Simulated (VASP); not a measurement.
GeP3:

```
Ge P
1.0
     2.68645    1.55102    3.24386
    -2.68645    1.55102    3.24386
     0.00000   -3.10205    3.24386
Ge P
1 3
Direct
  0.50000 0.50000 0.50000
  0.00000 0.50000 0.50000
  0.50000 0.00000 0.50000
  0.50000 0.50000 0.00000
```

The cell was built by a generator and needn't be a form met in nature.

| Quantity | Value |
| --- | --- |
| Program | VASP 6.6.1 |
| Task | relaxation of cell and atoms |
| Functional | PBE |
| Potentials or basis | VASP PAW PBE potentials, release 64 (Ge_d, P) |
| Cutoff | 520 eV |
| k mesh | 5 × 5 × 5 |
| Occupations | gaussian, width 0.15 eV |
| Spin | no spin polarisation |

At the start: pressure 15.3 GPa; volume 20.27 Å³/atom.

**Question.** Where does the relaxation end?

**Answer.** Over 12 steps the energy falls by 576.5 meV/atom and the volume is 22.12 Å³/atom (+9.1 %); space group R-3m (No. 166, to 0.05 Å).

The path:
| step | energy change (eV) | largest force (eV/Å) | pressure (GPa) | volume (Å³) |
| --- | --- | --- | --- | --- |
| 1 | 0.0000 | 0.0000 | 15.28 | 81.10 |
| 2 | -1.3694 | 0.0000 | -5.91 | 105.05 |
| 3 | -1.3710 | 0.0000 | -4.00 | 101.63 |
| 4 | -1.3747 | 0.0000 | -4.69 | 103.30 |
| 5 | -2.0690 | 0.0000 | -4.24 | 96.98 |
| 6 | -2.2419 | 0.0000 | -2.78 | 93.71 |
| 7 | -2.2397 | 0.0000 | 1.29 | 86.78 |
| 8 | -2.2926 | 0.0000 | -0.32 | 89.49 |
| 9 | -2.2918 | 0.0000 | -1.80 | 91.62 |
| 10 | -2.2989 | 0.0000 | -1.18 | 90.60 |
| 11 | -2.2986 | 0.0000 | -0.86 | 90.32 |
| 12 | -2.3059 | 0.0000 | 0.24 | 88.49 |

Final structure:
```xyz
4
Lattice="2.4371 1.4071 4.3006 -2.4371 1.4071 4.3006 0.0000 -2.8142 4.3006" Properties=species:S:1:pos:R:3 pbc="T T T"
Ge    0.0000    0.0000    6.4508
P     1.2186    0.7035    8.6011
P     1.2186   -0.7035    4.3006
P     0.0000    1.4071    4.3006
```

Run time: the PBE cell relaxation behind this (4 atoms in its input) needed 76 s of wall time on one MPI rank of Intel Xeon Platinum 8559C (Emerald Rapids). The command was `mpirun -np 1 vasp_std > vasp.out`. The host was shared, so the time is rough.
